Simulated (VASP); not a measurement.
Here is a VASP 6.6.1 calculation.

The input INCAR:

```
PREC = Accurate
ENCUT = 520
EDIFF = 1E-6
ISMEAR = 1
SIGMA = 0.2
LREAL = False
LASPH = True
NELM = 100
ALGO = Fast
ISIF = 2
LWAVE = False
LCHARG = False
GGA = PE
NBANDS = 26
```

File KPOINTS:

```
regular mesh
0
Gamma
  6 6 6
```

Contents of POSCAR:

```
SiGe
1.0
    1.9620006346      1.1327615945      6.4003360102
   -1.9620006346      1.1327615945      6.4003360102
    0.0000000000     -2.2655231891      6.4003360102
Si Ge
2 2
Direct
    0.4388308774      0.4388308774      0.4388308774
    0.5611691226      0.5611691226      0.5611691226
    0.9359736046      0.9359736046      0.9359736046
    0.0640263954      0.0640263954      0.0640263954
```

Potentials or basis: VASP PAW PBE potentials, release 64 (Si, Ge_d).

The run is started by

```sh
$ cat potpaw_PBE.64/Si/POTCAR potpaw_PBE.64/Ge_d/POTCAR > POTCAR
$ mpirun -np 1 vasp_std > vasp.out
```

What does it give for the largest force?

0.061 eV/Å.

What does it give for the band gap on the k mesh?

0.42 eV, indirect (least direct gap 0.93 eV).

Stress tensor (GPa, compression positive):
```
2.29 0.00 0.00
0.00 2.29 0.00
0.00 0.00 2.02
```

A k mesh can miss the band edges. As with any semilocal functional, this PBE gap is likely too small.

Timing: the PBE single point behind this (4 atoms in its input) took 85 s on one MPI rank of Intel Xeon 6975P-C (Granite Rapids). The host was shared with other jobs.
